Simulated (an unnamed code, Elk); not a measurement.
**Core holes on Au in elemental Au**

```yaml
crystal:
  lattice:
    - [0.00000, 4.15654, 4.15654]
    - [4.15654, 0.00000, 4.15654]
    - [4.15654, 4.15654, 0.00000]
  atoms:
    - { symbol: Au, position: [0.00000, 0.00000, 0.00000] }
    - { symbol: Au, position: [0.00000, 0.00000, 0.50000] }
    - { symbol: Au, position: [0.00000, 0.50000, 0.00000] }
    - { symbol: Au, position: [0.00000, 0.50000, 0.50000] }
    - { symbol: Au, position: [0.50000, 0.00000, 0.00000] }
    - { symbol: Au, position: [0.50000, 0.00000, 0.50000] }
    - { symbol: Au, position: [0.50000, 0.50000, 0.00000] }
    - { symbol: Au, position: [0.50000, 0.50000, 0.50000] }
```

The cell is held at a set volume and isn't relaxed, so it needn't be at zero pressure.

Computed with Elk 11.2.3 (with local patches); functional PBE, scalar-relativistic. Settings: a Γ-centred 6×6×6 k mesh, Fermi–Dirac smearing of 0.082 eV, R·Kmax = 7, lmax = 8, sphere radii Au 2.63 bohr, no spin polarisation. Methods: all-electron APW+lo with Dirac cores.

Spin–orbit coupling is left out of the bands (the Dirac cores keep it), which matters for the heavy atoms. Elk's basis wasn't converged run by run.

Part or all of an electron is taken from a core state of atom 1 (Au) and put into the lowest empty bands, so the cell stays neutral. The hole repeats at 5.9 Å and is shared by both spins, which makes its energy higher than that of a spin-polarised hole, most of all for deep s shells.

```csv
hole,ground-state level below the Fermi level (eV),ΔE per electron (eV),level below the new Fermi level (eV),valence charge drawn into the sphere (e)
0.50 in 2p3/2,11795.43,11852.21,11910.84,?
1.00 in 2p3/2,11795.43,11910.14,12027.21,0.837
```

**Question.** What belongs in the row "0.50 in 2p3/2", column "valence charge drawn into the sphere (e)"?

**Answer.** 0.438.

**Question.** Which two entries should agree by Slater's transition-state argument, and do they?

**Answer.** The level at half a hole and the energy of the whole hole: 11910.84 against 11910.14 eV, a difference of 0.70 eV. The whole hole costs 114.7 eV more than the depth of the ground-state level.

**Question.** What does the unnamed code give on PAW files with a hole dataset, in the same cell and mesh (cutoff 420 eV, files made under PBE, valence without spin)?

**Answer.** 2p 12522.92 eV. For p, d and f shells these are weighted means of the spin–orbit lines, which lie above the line of higher j. The two programs treat the hole's spin and the core's relativity in different ways, so their absolute values needn't agree.

The d density of states in the atom's sphere (states/eV, from each run's Fermi level), which dipole absorption from the hole's shell reaches:

| E (eV) | ground state | whole hole |
| --- | --- | --- |
| -1.0 | 0.223 | 0.050 |
| -0.5 | 0.149 | 0.043 |
| 0.0 | 0.171 | 0.024 |
| 0.5 | 0.148 | 0.024 |
| 1.0 | 0.093 | 0.034 |
| 1.5 | 0.096 | 0.038 |
| 2.0 | 0.091 | 0.030 |
| 2.5 | 0.069 | 0.033 |
| 3.0 | 0.080 | 0.042 |
| 3.5 | 0.080 | 0.041 |
| 4.0 | 0.068 | 0.047 |
| 4.5 | 0.073 | 0.046 |
| 5.0 | 0.065 | 0.033 |
| 5.5 | 0.055 | 0.037 |
| 6.0 | 0.055 | 0.044 |
| 6.5 | 0.057 | 0.038 |
| 7.0 | 0.047 | 0.043 |
| 7.5 | 0.048 | 0.052 |
| 8.0 | 0.061 | 0.048 |
| 8.5 | 0.058 | 0.056 |
| 9.0 | 0.061 | 0.059 |
| 9.5 | 0.067 | 0.087 |

Wall-clock with 8 atoms in the input: unnamed code, 5.3 s, on 2 threads of AMD EPYC 9R45 (Zen 5). The hosts were shared, and the unnamed code was a development build.
